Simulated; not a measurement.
## Two states of AlCr₃B₄

```yaml
crystal:
  lattice:
    - [8.06340, 0.00000, 0.00000]
    - [0.00285, -2.95767, 0.00000]
    - [0.00000, 0.00000, 12.01647]
  atoms:
    - { symbol: Cr, position: [0.33007, 0.91504, 0.04825] }
    - { symbol: Cr, position: [0.68537, 0.06529, 0.04594] }
    - { symbol: Al, position: [0.48542, 0.47845, 0.19101] }
    - { symbol: B, position: [0.20306, 0.53129, 0.19584] }
    - { symbol: B, position: [0.76105, 0.50784, 0.16194] }
    - { symbol: B, position: [0.07799, 0.99293, 0.20656] }
    - { symbol: B, position: [0.86455, 0.02746, 0.19356] }
    - { symbol: Cr, position: [0.01874, 0.48681, 0.06087] }
```

Method: r2SCAN; PAW, plane waves to 500 eV, 3×6×1 (shifted by 0, 0.5, 0 steps) mesh, fermi-dirac occupations (width 0.1 eV), atoms fixed.

State A: Cr1 down, Cr2 up, Cr8 up (collinear spin). State B: Cr1 up, Cr2 up, Cr8 down (collinear spin).

Compare the two self-consistent states.

State A is lower by 1.2 meV an atom at zero smearing; in free energy at this smearing B lies +2.5 meV an atom from A. So small a gap isn't resolved on this mesh where a state is a metal.

```json
{"state": "A", "free energy (meV/atom)": "0.0", "largest moment in a small sphere (μB)": "3.33", "net moment (μB/cell)": "3.42", "gap on mesh (eV)": "metal", "pressure (GPa)": "-2.1", "largest force (eV/Å)": "2.12"}
{"state": "B", "free energy (meV/atom)": "2.5", "largest moment in a small sphere (μB)": "3.29", "net moment (μB/cell)": "3.15", "gap on mesh (eV)": "metal", "pressure (GPa)": "-2.3", "largest force (eV/Å)": "2.08"}
```

Origin: a slab in vacuum, so it need not be a known compound. Caveats: the exchange-correlation potential is rough where the density is thin; the k mesh is coarse if the cell is a metal; atoms or cell far from equilibrium; stress is the mean over slab and vacuum.

Cost: of two timed runs behind this (inputs of 8 atoms), the shorter took 6.3 min of wall time and the longer 7.2 min, on one thread (processor not recorded). The program was a development build.
